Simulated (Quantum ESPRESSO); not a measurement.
# AgAu (P4/mmm) in Quantum ESPRESSO: settings compared

One crystal, AgAu, is run at these levels: RPBE+D3(BJ), revPBE+D3(BJ); tasks: projected density of states, band structure.

All numbers are computed with Quantum ESPRESSO 7.5; they aren't measurements. Logs are shortened: lines on timing, memory, paths and dates and some standing lists are left out, and cuts for length are marked.

**1. The crystal as given**

Symmetry: P4/mmm, No. 123, tetragonal system. The conventional cell has a = 3.057 Å, b = 3.057 Å, c = 4.295 Å, α = 90.00°, β = 90.00°, γ = 90.00°. Ag (site symmetry 4/mmm) has 8 Au at 3.05 Å and 4 Ag at 3.06 Å as nearest neighbours. Au (site symmetry 4/mmm) has 8 Ag at 3.05 Å and 4 Au at 3.06 Å as nearest neighbours.

The cell was built by a generator and needn't be a form met in nature.

**2. Projected density of states, RPBE+D3(BJ)**

pw.in reads:

```
&CONTROL
  calculation = 'scf'
  prefix = 'pwscf'
  outdir = './tmp'
  pseudo_dir = './pseudo'
  tprnfor = .true.
  tstress = .true.
  disk_io = 'low'
/
&SYSTEM
  ibrav = 0
  nat = 2
  ntyp = 2
  ecutwfc = 45
  ecutrho = 360
  nbnd = 22
  input_dft = 'rpbe'
  occupations = 'smearing'
  smearing = 'gaussian'
  degauss = 0.00999582
  vdw_corr = 'grimme-d3'
  dftd3_version = 4
/
&ELECTRONS
  conv_thr = 4d-10
  electron_maxstep = 120
  mixing_beta = 0.5
  mixing_mode = 'local-TF'
/
ATOMIC_SPECIES
Ag   107.8682 ag_lda_v1.4.uspp.F.UPF
Au   196.9666 au_lda_v1.uspp.F.UPF
CELL_PARAMETERS angstrom
   3.0573803200    0.0000000000    0.0000000000
   0.0000000000    3.0573803200    0.0000000000
   0.0000000000    0.0000000000    4.2952929800
ATOMIC_POSITIONS crystal
Ag     0.0000000000    0.0000000000    0.0000000000
Au     0.5000000000    0.5000000000    0.5000000000
K_POINTS automatic
9 9 6 0 0 0
```

nscf.in reads:

```
&CONTROL
  calculation = 'nscf'
  prefix = 'pwscf'
  outdir = './tmp'
  pseudo_dir = './pseudo'
  disk_io = 'low'
/
&SYSTEM
  ibrav = 0
  nat = 2
  ntyp = 2
  ecutwfc = 45
  ecutrho = 360
  nbnd = 22
  input_dft = 'rpbe'
  occupations = 'tetrahedra_opt'
  vdw_corr = 'grimme-d3'
  dftd3_version = 4
/
&ELECTRONS
  conv_thr = 1d-08
  electron_maxstep = 120
  mixing_beta = 0.5
  mixing_mode = 'local-TF'
/
ATOMIC_SPECIES
Ag   107.8682 ag_lda_v1.4.uspp.F.UPF
Au   196.9666 au_lda_v1.uspp.F.UPF
CELL_PARAMETERS angstrom
   3.0573803200    0.0000000000    0.0000000000
   0.0000000000    3.0573803200    0.0000000000
   0.0000000000    0.0000000000    4.2952929800
ATOMIC_POSITIONS crystal
Ag     0.0000000000    0.0000000000    0.0000000000
Au     0.5000000000    0.5000000000    0.5000000000
K_POINTS automatic
14 14 9 0 0 0
```

projwfc.in reads:

```
&PROJWFC
  prefix = 'pwscf'
  outdir = './tmp'
  filpdos = 'p'
  Emin = -2
  Emax = 23
  DeltaE = 0.05
/
```

Potentials or basis: GBRV 1.5 LDA.

The run is started by

```sh
> OMP_NUM_THREADS=1 pw.x -in pw.in > pw.out
> OMP_NUM_THREADS=1 pw.x -in nscf.in > nscf.out
> OMP_NUM_THREADS=1 projwfc.x -in projwfc.in > projwfc.out
```

pw.out:

```text
This program is part of the open-source Quantum ESPRESSO suite
     for quantum simulation of materials; please cite
         "P. Giannozzi et al., J. Phys.:Condens. Matter 21 395502 (2009);
         "P. Giannozzi et al., J. Phys.:Condens. Matter 29 465901 (2017);
         "P. Giannozzi et al., J. Chem. Phys. 152 154105 (2020);
     in publications or presentations arising from this work. More details at

     IMPORTANT: XC functional enforced from input :
     Exchange-correlation= RPBE
                           (   1   4  44   4   0   0   0)
     Any further DFT definition will be discarded
     Please, verify this is what you really want

     Message from routine setup:
     using ibrav=0 with symmetry is DISCOURAGED, use correct ibrav instead

     G-vector sticks info
     --------------------
     sticks:   dense  smooth     PW     G-vecs:    dense   smooth      PW
     Sum         949     481    145                31213    11083    1923

     Using Slab Decomposition

     bravais-lattice index     =            0
     lattice parameter (alat)  =       5.7776  a.u.
     unit-cell volume          =     270.9495 (a.u.)^3
     number of atoms/cell      =            2
     number of atomic types    =            2
     number of electrons       =        30.00
     number of Kohn-Sham states=           22
     kinetic-energy cutoff     =      45.0000  Ry
     charge density cutoff     =     360.0000  Ry
     scf convergence threshold =      4.0E-10
     mixing beta               =       0.5000
     number of iterations used =            8  local-TF  mixing
     Exchange-correlation= RPBE
                           (   1   4  44   4   0   0   0)

     celldm(1)=   5.777611  celldm(2)=   0.000000  celldm(3)=   0.000000
     celldm(4)=   0.000000  celldm(5)=   0.000000  celldm(6)=   0.000000

     crystal axes: (cart. coord. in units of alat)
               a(1) = (   1.000000   0.000000   0.000000 )
               a(2) = (   0.000000   1.000000   0.000000 )
               a(3) = (   0.000000   0.000000   1.404893 )

     reciprocal axes: (cart. coord. in units 2 pi/alat)
               b(1) = (  1.000000  0.000000  0.000000 )
               b(2) = (  0.000000  1.000000  0.000000 )
               b(3) = (  0.000000  0.000000  0.711798 )

     PseudoPot. # 1 for Ag read from file:
     ag_lda_v1.4.uspp.F.UPF
     Pseudo is Ultrasoft + core correction, Zval = 19.0
     Generated by new atomic code, or converted to UPF format
     Using radial grid of  887 points,  6 beta functions with:
                l(1) =   0
                l(2) =   0
                l(3) =   1
                l(4) =   1
                l(5) =   2
                l(6) =   2
     Q(r) pseudized with  6 coefficients,  rinner =    1.300   1.300   1.300
                                                       1.300   1.300

     PseudoPot. # 2 for Au read from file:
     au_lda_v1.uspp.F.UPF
     Pseudo is Ultrasoft + core correction, Zval = 11.0
     Generated by new atomic code, or converted to UPF format
     Using radial grid of  985 points,  7 beta functions with:
                l(1) =   0
                l(2) =   0
                l(3) =   1
                l(4) =   1
                l(5) =   2
                l(6) =   2
                l(7) =   3
     Q(r) pseudized with  6 coefficients,  rinner =    1.900   1.900   1.900
                                                       1.900   1.900   1.900
                                                       1.900

     atomic species   valence    mass     pseudopotential
     Ag               19.00   107.86820     Ag( 1.00)
     Au               11.00   196.96660     Au( 1.00)

     16 Sym. Ops., with inversion, found

   Cartesian axes

     site n.     atom                  positions (alat units)
         1        Ag     tau(   1) = (   0.0000000   0.0000000   0.0000000  )
         2        Au     tau(   2) = (   0.5000000   0.5000000   0.7024466  )

     --------------------------------------------
     DFT-D3 Dispersion Correction (3-body terms):
     --------------------------------------------
       Reference C6 values for interpolation:

         atom   Coordination number   C6
         Ag         0.000           853.49
         Ag         0.968           537.23
         Au         0.000           684.71
         Au         0.985           634.31

       Values used:

         atom   Coordination number  R0_AB[au]  C6      C8
         Ag         6.075            3.147    537.23  47741.54
         Au         5.784            3.077    634.31  61970.00

         Molecular C6 ( Ry / a.u.^6 ) =      2336.26

     number of k points=    60  Gaussian smearing, width (Ry)=  0.0100
                       cart. coord. in units 2pi/alat
        k(    1) = (   0.0000000   0.0000000   0.0000000), wk =   0.0041152
        k(    2) = (   0.0000000   0.0000000   0.1186330), wk =   0.0082305
        k(    3) = (   0.0000000   0.0000000   0.2372660), wk =   0.0082305
        k(    4) = (   0.0000000   0.0000000  -0.3558989), wk =   0.0041152
        k(    5) = (   0.0000000   0.1111111   0.0000000), wk =   0.0164609
        k(    6) = (   0.0000000   0.1111111   0.1186330), wk =   0.0329218
[... 52 lines left out ...]
        k(   59) = (   0.4444444   0.4444444   0.2372660), wk =   0.0329218
        k(   60) = (   0.4444444   0.4444444  -0.3558989), wk =   0.0164609

     Dense  grid:    31213 G-vectors     FFT dimensions: (  36,  36,  50)

     Smooth grid:    11083 G-vectors     FFT dimensions: (  25,  25,  36)

     Check: negative core charge=   -0.000003

     Initial potential from superposition of free atoms

     starting charge      29.4999, renormalised to      30.0000
     Starting wfcs are   22 randomized atomic wfcs

     Self-consistent Calculation

     iteration #  1     ecut=    45.00 Ry     beta= 0.50
     Davidson diagonalization with overlap
     ethr =  1.00E-02,  avg # of iterations =  4.6

     total energy              =    -411.99239710 Ry
     estimated scf accuracy    <       0.59062340 Ry

     iteration #  2     ecut=    45.00 Ry     beta= 0.50
     Davidson diagonalization with overlap
     ethr =  1.97E-03,  avg # of iterations =  1.1
[... 50 lines left out ...]
     total energy              =    -412.01630156 Ry
     estimated scf accuracy    <       0.00000001 Ry

     iteration # 10     ecut=    45.00 Ry     beta= 0.50
     Davidson diagonalization with overlap
     ethr =  3.48E-11,  avg # of iterations =  2.0

     End of self-consistent calculation

          k = 0.0000 0.0000 0.0000 (  1401 PWs)   bands (ev):

   -78.2575 -41.8353 -41.8353 -41.8345   5.6838   7.6439   7.7575   9.0452
     9.0452   9.0946   9.8383  10.0173  10.8849  10.9889  10.9889  14.8895
    18.5138  22.8660  22.8660  28.3539  28.4335  29.4270

          k = 0.0000 0.0000 0.1186 (  1385 PWs)   bands (ev):

   -78.2575 -41.8353 -41.8353 -41.8343   5.9362   7.7427   7.8379   8.9944
     9.1341   9.1341   9.8670   9.9208  10.8266  10.8266  10.8511  13.2719
    20.5909  23.3382  23.3382  28.2929  28.3430  29.6050
[... 343 lines left out ...]
          k = 0.4444 0.4444-0.3559 (  1396 PWs)   bands (ev):

   -78.2529 -41.8734 -41.8733 -41.8278   8.3391   8.4061   8.7271   8.7610
     8.9201   8.9481   9.7606  10.2683  10.3918  11.3256  16.1082  17.6741
    18.5761  18.8974  19.4144  19.6476  21.6374  22.4058

     the Fermi energy is    13.1615 ev

!    total energy              =    -412.01630156 Ry
     estimated scf accuracy    <          3.6E-10 Ry
     smearing contrib. (-TS)   =      -0.00059576 Ry
     internal energy E=F+TS    =    -412.01570580 Ry

     The total energy is F=E-TS. E is the sum of the following terms:
     one-electron contribution =    -156.20337837 Ry
     hartree contribution      =      98.28203810 Ry
     xc contribution           =     -91.75491010 Ry
     ewald contribution        =    -261.96353004 Ry
     DFT-D3 Dispersion         =      -0.37592539 Ry

     convergence has been achieved in  10 iterations

     Forces acting on atoms (cartesian axes, Ry/au):

     atom    1 type  1   force =     0.00000000    0.00000000    0.00000000
     atom    2 type  2   force =     0.00000000    0.00000000    0.00000000

     Total force =     0.000000     Total SCF correction =     0.000000

     Computing stress (Cartesian axis) and pressure

          total   stress  (Ry/bohr**3)                   (kbar)     P=     -352.74
  -0.00242380   0.00000000   0.00000000         -356.55        0.00        0.00
   0.00000000  -0.00242380   0.00000000            0.00     -356.55        0.00
   0.00000000   0.00000000  -0.00234602            0.00        0.00     -345.11

=------------------------------------------------------------------------------=
   JOB DONE.
=------------------------------------------------------------------------------=
```

nscf.out:

```text
This program is part of the open-source Quantum ESPRESSO suite
     for quantum simulation of materials; please cite
         "P. Giannozzi et al., J. Phys.:Condens. Matter 21 395502 (2009);
         "P. Giannozzi et al., J. Phys.:Condens. Matter 29 465901 (2017);
         "P. Giannozzi et al., J. Chem. Phys. 152 154105 (2020);
     in publications or presentations arising from this work. More details at

[... 125 lines left out ...]

     Number of k-points >= 100: set verbosity='high' to print the bands.

     the Fermi energy is    13.1685 ev
     (compare with:    13.1615 eV, computed in scf)

=------------------------------------------------------------------------------=
   JOB DONE.
=------------------------------------------------------------------------------=
```

projwfc.out:

```text
This program is part of the open-source Quantum ESPRESSO suite
     for quantum simulation of materials; please cite
         "P. Giannozzi et al., J. Phys.:Condens. Matter 21 395502 (2009);
         "P. Giannozzi et al., J. Phys.:Condens. Matter 29 465901 (2017);
[... 64 lines left out ...]
     Atom #   2: total charge =  11.0447, p =  0.9040, pz=  0.2829, px=  0.3105, py=  0.3105,
     Atom #   2: total charge =  11.0447, d =  9.6320, dz2=  1.9437, dxz=  1.9136, dyz=  1.9136, dx2-y2=  1.9101, dxy=  1.9509,
     Spilling Parameter:   0.0003

=------------------------------------------------------------------------------=
   JOB DONE.
=------------------------------------------------------------------------------=
```

Wall time 48 s (1 thread of AMD EPYC 9R14 (Zen 4), shared host); peak memory 0.27 GiB.

What came out:

* Free energy: -5605.7674 eV
* Pressure: -35.3 GPa
* Band gap on the k mesh: none (metal or under the smearing width)
* Loewdin charges: Ag +0.05; Au -0.04 e

States per cell in windows of 1 eV (zero at the Fermi level; states under -8 eV left out):
```
from (eV)  total  Au#2 d wfc1  Ag#1 d wfc3  Ag#1 p wfc5  Au#2 p wfc3  Au#2 s wfc2  Ag#1 s wfc4
     -8.0   0.05         0.00         0.00         0.01         0.01         0.02         0.01
     -7.0   0.28         0.01         0.01         0.07         0.07         0.08         0.05
     -6.0   2.79         0.92         1.18         0.19         0.17         0.21         0.10
     -5.0   5.65         2.15         3.10         0.14         0.15         0.03         0.07
     -4.0   6.61         2.83         3.39         0.19         0.14         0.03         0.03
     -3.0   5.13         3.22         1.73         0.07         0.07         0.03         0.01
     -2.0   0.62         0.26         0.12         0.08         0.10         0.04         0.02
     -1.0   0.56         0.12         0.07         0.13         0.13         0.06         0.04
      0.0   0.59         0.09         0.05         0.18         0.15         0.07         0.04
      1.0   0.57         0.06         0.04         0.18         0.16         0.08         0.05
      2.0   0.62         0.05         0.03         0.17         0.15         0.14         0.07
      3.0   0.64         0.04         0.02         0.16         0.14         0.15         0.12
      4.0   0.70         0.03         0.02         0.20         0.15         0.15         0.14
      5.0   0.69         0.02         0.01         0.18         0.13         0.16         0.17
      6.0   0.76         0.02         0.01         0.22         0.17         0.15         0.19
      7.0   0.87         0.02         0.01         0.27         0.25         0.12         0.17
```

Caveat: the potentials were made for another functional, which shifts forces and pressure; the pressure on the cell as given is tens of GPa; pairwise dispersion overbinds metals, which lowers pressure and volume. Spin-orbit coupling is left out, which matters for the levels of Au.

**3. Band structure, revPBE+D3(BJ)**

pw.in reads:

```
&CONTROL
  calculation = 'scf'
  prefix = 'pwscf'
  outdir = './tmp'
  pseudo_dir = './pseudo'
  tprnfor = .true.
  tstress = .true.
  disk_io = 'low'
/
&SYSTEM
  ibrav = 0
  A = 3.05738032
  nat = 2
  ntyp = 2
  ecutwfc = 82
  nbnd = 27
  input_dft = 'revpbe'
  occupations = 'smearing'
  smearing = 'gaussian'
  degauss = 0.00734986
  vdw_corr = 'grimme-d3'
  dftd3_version = 4
/
&ELECTRONS
  conv_thr = 4d-10
  electron_maxstep = 120
  mixing_beta = 0.1
/
ATOMIC_SPECIES
Ag   107.8682 Ag.upf
Au   196.9666 Au.upf
CELL_PARAMETERS alat
   1.0000000000    0.0000000000    0.0000000000
   0.0000000000    1.0000000000    0.0000000000
   0.0000000000    0.0000000000    1.4048932519
ATOMIC_POSITIONS alat
Ag     0.0000000000    0.0000000000    0.0000000000
Au     0.5000000000    0.5000000000    0.7024466259
K_POINTS automatic
9 9 6 0 0 0
```

bands.in reads:

```
&CONTROL
  calculation = 'bands'
  prefix = 'pwscf'
  outdir = './tmp'
  pseudo_dir = './pseudo'
  disk_io = 'low'
  verbosity = 'high'
/
&SYSTEM
  ibrav = 0
  A = 3.05738032
  nat = 2
  ntyp = 2
  ecutwfc = 82
  nbnd = 27
  input_dft = 'revpbe'
  occupations = 'smearing'
  smearing = 'gaussian'
  degauss = 0.00734986
  vdw_corr = 'grimme-d3'
  dftd3_version = 4
/
&ELECTRONS
  conv_thr = 1d-08
  electron_maxstep = 120
  mixing_beta = 0.1
  diago_full_acc = .true.
/
ATOMIC_SPECIES
Ag   107.8682 Ag.upf
Au   196.9666 Au.upf
CELL_PARAMETERS alat
   1.0000000000    0.0000000000    0.0000000000
   0.0000000000    1.0000000000    0.0000000000
   0.0000000000    0.0000000000    1.4048932519
ATOMIC_POSITIONS alat
Ag     0.0000000000    0.0000000000    0.0000000000
Au     0.5000000000    0.5000000000    0.7024466259
K_POINTS crystal
60
 0.0000000000  0.0000000000  0.0000000000 1
 0.0000000000  0.0833333333  0.0000000000 1
 0.0000000000  0.1666666667  0.0000000000 1
 0.0000000000  0.2500000000  0.0000000000 1
 0.0000000000  0.3333333333  0.0000000000 1
 0.0000000000  0.4166666667  0.0000000000 1
 0.0000000000  0.5000000000  0.0000000000 1
 0.0833333333  0.5000000000  0.0000000000 1
 0.1666666667  0.5000000000  0.0000000000 1
 0.2500000000  0.5000000000  0.0000000000 1
 0.3333333333  0.5000000000  0.0000000000 1
 0.4166666667  0.5000000000  0.0000000000 1
 0.5000000000  0.5000000000  0.0000000000 1
 0.4444444444  0.4444444444  0.0000000000 1
 0.3888888889  0.3888888889  0.0000000000 1
 0.3333333333  0.3333333333  0.0000000000 1
 0.2777777778  0.2777777778  0.0000000000 1
 0.2222222222  0.2222222222  0.0000000000 1
 0.1666666667  0.1666666667  0.0000000000 1
 0.1111111111  0.1111111111  0.0000000000 1
 0.0555555556  0.0555555556  0.0000000000 1
 0.0000000000  0.0000000000  0.0000000000 1
 0.0000000000  0.0000000000  0.1250000000 1
 0.0000000000  0.0000000000  0.2500000000 1
 0.0000000000  0.0000000000  0.3750000000 1
 0.0000000000  0.0000000000  0.5000000000 1
 0.0000000000  0.0833333333  0.5000000000 1
 0.0000000000  0.1666666667  0.5000000000 1
 0.0000000000  0.2500000000  0.5000000000 1
 0.0000000000  0.3333333333  0.5000000000 1
 0.0000000000  0.4166666667  0.5000000000 1
 0.0000000000  0.5000000000  0.5000000000 1
 0.0714285714  0.5000000000  0.5000000000 1
 0.1428571429  0.5000000000  0.5000000000 1
 0.2142857143  0.5000000000  0.5000000000 1
 0.2857142857  0.5000000000  0.5000000000 1
 0.3571428571  0.5000000000  0.5000000000 1
 0.4285714286  0.5000000000  0.5000000000 1
 0.5000000000  0.5000000000  0.5000000000 1
 0.4500000000  0.4500000000  0.5000000000 1
 0.4000000000  0.4000000000  0.5000000000 1
 0.3500000000  0.3500000000  0.5000000000 1
 0.3000000000  0.3000000000  0.5000000000 1
 0.2500000000  0.2500000000  0.5000000000 1
 0.2000000000  0.2000000000  0.5000000000 1
 0.1500000000  0.1500000000  0.5000000000 1
 0.1000000000  0.1000000000  0.5000000000 1
 0.0500000000  0.0500000000  0.5000000000 1
 0.0000000000  0.0000000000  0.5000000000 1
 0.0000000000  0.5000000000  0.0000000000 1
 0.0000000000  0.5000000000  0.1000000000 1
 0.0000000000  0.5000000000  0.2000000000 1
 0.0000000000  0.5000000000  0.3000000000 1
 0.0000000000  0.5000000000  0.4000000000 1
 0.0000000000  0.5000000000  0.5000000000 1
 0.5000000000  0.5000000000  0.0000000000 1
 0.5000000000  0.5000000000  0.1250000000 1
 0.5000000000  0.5000000000  0.2500000000 1
 0.5000000000  0.5000000000  0.3750000000 1
 0.5000000000  0.5000000000  0.5000000000 1
```

Potentials or basis: PseudoDojo 0.4 SR PBE stringent.

The run is started by

```sh
> OMP_NUM_THREADS=1 pw.x -in pw.in > pw.out
> OMP_NUM_THREADS=1 pw.x -in bands.in > bands.out
```

Wall time 63 s (1 thread of AMD EPYC 9R14 (Zen 4), shared host); peak memory 0.16 GiB.

Results (log left out):

- Free energy: -8254.1713 eV
- Pressure: -14.6 GPa
- Band gap on the k mesh: none (metal or under the smearing width)

Stress tensor (GPa, compression positive):
```
-14.99   0.00   0.00
  0.00 -14.99   0.00
  0.00   0.00 -13.81
```

Levels at the corners of the path, in eV from the Fermi level:
```tsv
point	band 16	band 17	band 18	band 19	band 20	band 21	band 22	band 23
Γ	-3.12	-2.25	-2.14	-2.14	1.71	5.34	9.68	9.68
X	-3.41	-3.22	-2.80	-0.67	-0.43	7.93	8.19	8.25
M	-2.19	-2.19	-1.69	1.61	1.61	4.00	6.32	9.77
Γ	-3.12	-2.25	-2.14	-2.14	1.71	5.34	9.68	9.68
Z	-3.31	-3.16	-2.99	-2.99	-2.40	13.04	13.04	13.74
R	-2.41	-2.26	-2.14	-0.11	-0.04	1.66	3.56	14.43
A	-2.88	-2.69	-1.69	3.90	5.20	5.20	5.87	6.07
Z	-3.31	-3.16	-2.99	-2.99	-2.40	13.04	13.04	13.74
X	-3.41	-3.22	-2.80	-0.67	-0.43	7.93	8.19	8.25
R	-2.41	-2.26	-2.14	-0.11	-0.04	1.66	3.56	14.43
M	-2.19	-2.19	-1.69	1.61	1.61	4.00	6.32	9.77
A	-2.88	-2.69	-1.69	3.90	5.20	5.20	5.87	6.07
```

Caveat: the potentials were made for another functional, which shifts forces and pressure; spin-orbit coupling is left out, which moves the levels of the heavy elements; pairwise dispersion overbinds metals, which lowers pressure and volume.
